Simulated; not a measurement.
# MgPt (P1): convergence with wavefunction cutoff

Aim: find how far wavefunction cutoff must go before the results for MgPt settle, at r2SCAN. This setting moves, with any that are tied to it; all else stays.

All numbers are computed with an electronic-structure code; they aren't measurements. Logs are shortened: lines on timing, memory, paths and dates and some standing lists are left out, and cuts for length are marked.

### 1 The cell of the first run

The typed cell holds 2 atoms: a = 3.205 Å, b = 3.205 Å, c = 3.197 Å, α = 90.00°, β = 90.00°, γ = 120.00°.

The cell was built by a generator and needn't be a form met in nature.

The cell isn't the ideal one: atoms moved at random, drawn with an rms of 0.05 Å.

### 2 With wavefunction cutoff 400 eV

File input.yaml:

```yaml
crystal:
  lattice:
    - [3.20530152, 0.0, 0.0]
    - [-1.60265076, 2.77587254, 0.0]
    - [0.0, 0.0, 3.19729744]
  atoms:
    - { symbol: Mg, position: [0.673435, 0.349732, -0.008807] }
    - { symbol: Pt, position: [0.005717, 0.004952, 0.489006] }
hamiltonian:
  xc: r2scan
  pseudopotentials: { kind: nc, accuracy: standard }
kpoints:
  mp_grid: { grid: [7, 7, 6] }
scf:
  occupations: { method: gaussian, width: 0.1 }
output:
  forces: true
  stress: true
  eigenvalues: true
basis:
  ecutwfc: "400 eV"
```

Potentials or basis: PseudoDojo standard (PBE files).

Launch:

```console
$ dft run input.yaml --threads 2 --pin off --max-ram 5632MiB --backend cpu --events-out ev --progress --plain --runs-dir out
```

Run time: 5.5 s. Hardware: 2 threads of Arm Neoverse V2, shared host; peak memory 0.34 GiB.

Results:

| Property | Result |
| --- | --- |
| Free energy | -5146.5994 eV |
| Pressure | 31.0 GPa |
| Largest force | 0.312 eV/Å |
| Band gap on the k mesh | none (metal or under the smearing width) |

### 3 With wavefunction cutoff 500 eV

Changes to input.yaml since step 2:

```diff
@@ -20,2 +20,2 @@
 basis:
-  ecutwfc: "400 eV"
+  ecutwfc: "500 eV"
```

Potentials or basis: PseudoDojo standard (PBE files).

Launch:

```console
$ dft run input.yaml --threads 2 --pin off --max-ram 5632MiB --backend cpu --events-out ev --progress --plain --runs-dir out
```

Wall time 6.9 s (2 threads of Arm Neoverse V2, shared host); peak memory 0.35 GiB.

Results:

```yaml
Free_energy: -5187.8262 eV
Pressure: 38.1 GPa
Largest_force: 0.354 eV/Å
Band_gap_on_the_k_mesh: none (metal or under the smearing width)
```

### 4 With wavefunction cutoff 600 eV

Changes to input.yaml since step 3:

```diff
@@ -20,2 +20,2 @@
 basis:
-  ecutwfc: "500 eV"
+  ecutwfc: "600 eV"
```

Launch:

```console
$ dft run input.yaml --threads 2 --pin off --max-ram 5632MiB --backend cpu --events-out ev --progress --plain --runs-dir out
```

Run time: 8.9 s. Hardware: 2 threads of Arm Neoverse V2, shared host; peak memory 0.4 GiB.

Results:

- Free energy: -5207.1798 eV
- Pressure: 36.3 GPa
- Largest force: 0.352 eV/Å
- Band gap on the k mesh: none (metal or under the smearing width)

### 5 With wavefunction cutoff 700 eV

Changes to input.yaml since step 4:

```diff
@@ -20,2 +20,2 @@
 basis:
-  ecutwfc: "600 eV"
+  ecutwfc: "700 eV"
```

Launch:

```console
$ dft run input.yaml --threads 2 --pin off --max-ram 5632MiB --backend cpu --events-out ev --progress --plain --runs-dir out
```

Run time: 11 s. Hardware: 2 threads of Arm Neoverse V2, shared host; peak memory 0.44 GiB.

What came out:

| Item | Value |
| --- | --- |
| Free energy | -5215.2458 eV |
| Pressure | 34.8 GPa |
| Largest force | 0.366 eV/Å |
| Band gap on the k mesh | none (metal or under the smearing width) |

### 6 With wavefunction cutoff 850 eV

Changes to input.yaml since step 5:

```diff
@@ -20,2 +20,2 @@
 basis:
-  ecutwfc: "700 eV"
+  ecutwfc: "850 eV"
```

Potentials or basis: PseudoDojo standard (PBE files).

Launch:

```console
$ dft run input.yaml --threads 2 --pin off --max-ram 5632MiB --backend cpu --events-out ev --progress --plain --runs-dir out
```

It took 17 s on 2 threads of Arm Neoverse V2, shared host; peak memory 0.49 GiB.

It converged, with:

```yaml
Free_energy: -5218.6069 eV
Pressure: 34.1 GPa
Largest_force: 0.347 eV/Å
Band_gap_on_the_k_mesh: none (metal or under the smearing width)
```

### 7 With wavefunction cutoff 1000 eV

Changes to input.yaml since step 6:

```diff
@@ -20,2 +20,2 @@
 basis:
-  ecutwfc: "850 eV"
+  ecutwfc: "1000 eV"
```

Launch:

```console
$ dft run input.yaml --threads 2 --pin off --max-ram 5632MiB --backend cpu --events-out ev --progress --plain --runs-dir out
```

Wall time 21 s (2 threads of Arm Neoverse V2, shared host); peak memory 0.57 GiB.

Results (log left out):

- Free energy: -5219.0720 eV
- Pressure: 34.0 GPa
- Largest force: 0.351 eV/Å
- Band gap on the k mesh: none (metal or under the smearing width)

### 8 With wavefunction cutoff 1200 eV

Changes to input.yaml since step 7:

```diff
@@ -20,2 +20,2 @@
 basis:
-  ecutwfc: "1000 eV"
+  ecutwfc: "1200 eV"
```

Launch:

```console
$ dft run input.yaml --threads 2 --pin off --max-ram 5632MiB --backend cpu --events-out ev --progress --plain --runs-dir out
```

Wall time 27 s (2 threads of Arm Neoverse V2, shared host); peak memory 0.65 GiB.

The run converged. Its results:

```
Free energy            : -5219.1037 eV
Pressure               : 33.9 GPa
Largest force          : 0.350 eV/Å
Band gap on the k mesh : none (metal or under the smearing width)
```

### 9 With wavefunction cutoff 1400 eV

Changes to input.yaml since step 8:

```diff
@@ -20,2 +20,2 @@
 basis:
-  ecutwfc: "1200 eV"
+  ecutwfc: "1400 eV"
```

Potentials or basis: PseudoDojo standard (PBE files).

Launch:

```console
$ dft run input.yaml --threads 2 --pin off --max-ram 5632MiB --backend cpu --events-out ev --progress --plain --runs-dir out
```

It took 32 s on 2 threads of Arm Neoverse V2, shared host; peak memory 0.63 GiB.

It converged, with:

```yaml
Free_energy: -5219.1056 eV
Pressure: 33.9 GPa
Largest_force: 0.350 eV/Å
Band_gap_on_the_k_mesh: none (metal or under the smearing width)
```

### 10 With wavefunction cutoff 1700 eV

Changes to input.yaml since step 9:

```diff
@@ -20,2 +20,2 @@
 basis:
-  ecutwfc: "1400 eV"
+  ecutwfc: "1700 eV"
```

Potentials or basis: PseudoDojo standard (PBE files).

Launch:

```console
$ dft run input.yaml --threads 2 --pin off --max-ram 5632MiB --backend cpu --events-out ev --progress --plain --runs-dir out
```

The program printed:

```text
Warning: hamiltonian.xc reads the kinetic-energy density τ on the library's norm-conserving files, and those of Mg, Pt were made for PBE. This build holds files of Mg, Pt that were made for r²SCAN, which a deck under this functional can read where it names no table (hamiltonian.pseudopotentials.accuracy or source), types no xc_functional and has no exact exchange, max_exx_coeff or level of output.embedding that keeps them out. To compare such runs, type hamiltonian.pseudopotentials: {kind: paw, frozen_core: stored} on both or, where PAW refuses one, {kind: nc, accuracy: standard}
Warning: RAYON_NUM_THREADS=2 ignored (pool sized by the plan → 2); use --threads N
Engine: dft, aarch64-unknown-linux-gnu
Pseudopotentials: kind: nc
Pseudopotential: Mg, nc, valence charge 10, recommended cutoff 1142.878222 eV (normal), Mg.nc.paw (PseudoDojo's, or run here from an input of PseudoDojo's; its table is named by hamiltonian.pseudopotentials.accuracy)
Pseudopotential: Pt, nc, valence charge 18, recommended cutoff 1142.878222 eV (normal), Pt.nc.paw (PseudoDojo's, or run here from an input of PseudoDojo's; its table is named by hamiltonian.pseudopotentials.accuracy)
Functional definition: r2SCAN
  parameter k0 = 0.174
  parameter k1 = 0.065
  parameter a1 = 4.9479
  exchange = r2scan_x(k0 = k0, k1 = k1, a1 = a1)
  correlation = r2scan_c
Crystal: 2 atoms, lattice volume = 28.448 Å³
Basis set: ecut = 1700 eV, 4533 PW (Γ), exchange–correlation on 180×180×180 points (64 copies of the dense FFT grid, shifted against one another)
Bands: 18, of which v1, the nominal top of the filled ones, is band 14 counted from 1 (13 counted from 0)
Symmetry: 1 space group operations
Space group: P1 (ITA 1), of the structure as read, at distance tolerance 3.1e-5 Å
k-points: 148 of 294 (time reversal used)
Non-local potential: Mg, projectors of the file, l = 0: 2, l = 1: 2
Non-local potential: Pt, projectors of the file, l = 0: 2, l = 1: 2, l = 2: 2, l = 3: 2
Initial density: superposition of atomic densities (chi_scale 0.1, normalization cell, long waves kept (reshape's long-wave potential 0.00 eV rms))
Initial wavefunctions: pseudopotential atomic-orbital guess
Functional: x = r2scan, c = r2scan; τ floored in thin density (d = 2e-4 eV/Å³)
SCF iter   1: F=—  HF=-5219.974195 eV  |F-HF|=—  |Δ(HF+E_count)|=         —  Δρ=1.14e-1  dr2=3.33e0  dr2_τ=2.31e0  ethr=3.10e-3  ⟨swp⟩=6.1  Hψ=13945  notcnv=0
preconditioner: auto → none  [metal: Δε(μ)=0.026 eV  Ē_g=10.349 eV  σ=0.100 eV  W_gap=0.15  n_scr=8 (ndim 8)  ℏωp=24.1 eV  f_vac=0.000  D(μ)=1.36/eV (n_scr^D=8)  sad-step TF]
SCF iter   2: F=—  HF=-5219.209575 eV  |F-HF|=—  |Δ(HF+E_count)|=   7.65e-1  Δρ=4.00e-2  dr2=3.68e-1  dr2_τ=6.30e-1  ethr=3.10e-3  ⟨swp⟩=3.8  Hψ=6579  notcnv=0
SCF iter   3: F=—  HF=-5219.107534 eV  |F-HF|=—  |Δ(HF+E_count)|=   1.02e-1  Δρ=1.03e-2  dr2=2.08e-2  dr2_τ=5.99e-2  ethr=1.32e-3  ⟨swp⟩=3.4  Hψ=5708  notcnv=0
SCF iter   4: F=—  HF=-5219.106500 eV  |F-HF|=—  |Δ(HF+E_count)|=   1.03e-3  Δρ=3.94e-3  dr2=1.54e-3  dr2_τ=4.47e-3  ethr=7.43e-5  ⟨swp⟩=2.0  Hψ=5192  notcnv=0
SCF iter   5: F=—  HF=-5219.106849 eV  |F-HF|=—  |Δ(HF+E_count)|=   3.49e-4  Δρ=7.05e-4  dr2=1.18e-4  dr2_τ=7.98e-5  ethr=5.50e-6  ⟨swp⟩=2.0  Hψ=3715  notcnv=0
SCF iter   6: F=—  HF=-5219.106859 eV  |F-HF|=—  |Δ(HF+E_count)|=   1.00e-5  Δρ=1.86e-4  dr2=6.03e-6  dr2_τ=4.89e-6  ethr=4.21e-7  ⟨swp⟩=2.1  Hψ=3917  notcnv=0
SCF iter   7: F=—  HF=-5219.106754 eV  |F-HF|=—  |Δ(HF+E_count)|=   1.05e-4  Δρ=5.02e-5  dr2=1.04e-6  dr2_τ=1.64e-7  ethr=2.15e-8  ⟨swp⟩=2.0  Hψ=4442  notcnv=0
SCF iter   8: F=—  HF=-5219.106754 eV  |F-HF|=—  |Δ(HF+E_count)|=   1.11e-7  Δρ=1.95e-5  dr2=1.64e-7  dr2_τ=2.33e-8  ethr=3.72e-9  ⟨swp⟩=2.0  Hψ=3559  notcnv=0
SCF iter   9: F=-5219.106753 eV  HF=-5219.106753 eV  |F-HF|=5.56e-9  |Δ(HF+E_count)|=   3.52e-8  Δρ=3.98e-6  dr2=3.80e-9  dr2_τ=8.54e-10  ethr=3.57e-10  ⟨swp⟩=6.1  Hψ=12734  notcnv=0
SCF 1 converged in 9 iterations: F = -5219.106753 eV  dr2 = 3.80e-9
SCF converged after 9 iterations
Free energy (F): -5219.106753 eV
Harris-Foulkes:  -5219.106753 eV  (|F-HF|=5.56e-9)
Internal energy: -5219.100183 eV  (E = F + TS)
E sigma→0 (E₀):  -5219.103468 eV
Entropy (-TS):   -0.006570 eV (-3.285 meV/atom)
Fermi energy:    16.947627 eV
--- Per-component energies (eV) ---
  E_band       = -508.678775
  E_kinetic    = 1964.363248
  E_local      = -3653.544704  (includes V_loc(G=0)·N_el)
  E_nonlocal   = -272.533128
  E_hartree    = 1126.828464
  E_xc         = -919.340596
  E_vxc        = -856.666093  (∫ρ·V_xc dr)
  E_vtau       = 56.045136  (kinetic-family band-sum trace: ∫τ·v_τ [+ j·A + Jᵃ·Aᵃ] dr)
  E_ewald      = -3464.873467
  E_smearing   = -0.006570  (= −TS)
  E_closure    = 0.000000  (closes the sum)
  Σ components = -5219.106753   (vs F -5219.106753, Δ=0.00e0)
--- Forces (eV/Å), atoms counted from 1 ---
  atom   1  Mg     0.12893803    -0.30667868    -0.10874030
  atom   2  Pt    -0.12892164     0.30672216     0.10881356
  max |Σ_I F_I| component: 7.33e-5 eV/Å
--- Stress (GPa, compression-positive) ---
       24.545998       1.180764      -0.016929
        1.180764      29.537251       0.040836
       -0.016929       0.040836      47.682322
  P = ⅓ Tr σ = 33.9219 GPa (339.219 kbar)
--- Band table (eV; the first three rows and the last of 148) ---
  k-point 0: bands = ["-83.7376", "-61.0660", "-37.0554", "-36.9268", "-36.9152", "-25.9140", "-25.9130", "-25.8869", "7.3237", "11.6246", "13.3228", "13.3376", "14.6294", "14.6997", "23.4792", "26.9075", "27.4335", "27.4863"]
  k-point 1: bands = ["-83.7372", "-61.0659", "-37.0689", "-36.9253", "-36.9138", "-25.9142", "-25.9136", "-25.8951", "7.8376", "11.8612", "13.3505", "13.3662", "14.3620", "14.4203", "21.0985", "28.3285", "28.4497", "28.4715"]
  k-point 2: bands = ["-83.7364", "-61.0658", "-37.0959", "-36.9222", "-36.9109", "-25.9149", "-25.9148", "-25.9113", "9.1133", "12.4496", "13.4084", "13.4264", "13.8820", "13.9219", "17.8317", "29.7963", "30.5163", "30.6254"]
  k-point 147: bands = ["-83.7347", "-61.0645", "-37.0604", "-36.9802", "-36.9465", "-25.9357", "-25.9206", "-25.8963", "10.5462", "12.2403", "12.8054", "13.4861", "13.9135", "15.5661", "19.8286", "23.1383", "24.6822", "29.1774"]
```

Run time: 35 s. Hardware: 2 threads of Arm Neoverse V2, shared host; peak memory 0.8 GiB.

What came out:

```yaml
Free_energy: -5219.1068 eV
Pressure: 33.9 GPa
Largest_force: 0.350 eV/Å
Band_gap_on_the_k_mesh: none (metal or under the smearing width)
```

### 11 Summary

```tsv
wavefunction cutoff	energy less the tightest run, at zero smearing (meV/atom)	pressure (GPa)	largest force (eV/Å)	SCF cycles	CPU time (s)	peak memory (GiB)
400 eV	36252.54	30.96	0.312	9	11	0.34
500 eV	15640.03	38.11	0.354	8	14	0.35
600 eV	5963.24	36.30	0.352	8	18	0.4
700 eV	1930.44	34.84	0.366	8	22	0.44
850 eV	249.91	34.05	0.347	9	34	0.49
1000 eV	17.39	33.96	0.351	9	42	0.57
1200 eV	1.52	33.94	0.350	9	54	0.65
1400 eV	0.58	33.93	0.350	9	64	0.63
1700 eV	0.00	33.92	0.350	9	70	0.8
```

Against the tightest run, the energy stays within 1 meV/atom from 1400 eV on; the pressure stays within 0.1 GPa from 1000 eV on; the largest force stays within 0.005 eV/Å from 850 eV on. The tightest run that finished is the yardstick and may itself not be fully converged.

Caveats: the meta-GGA runs on potentials made for a GGA; the potentials were made for another functional, which shifts forces and pressure.
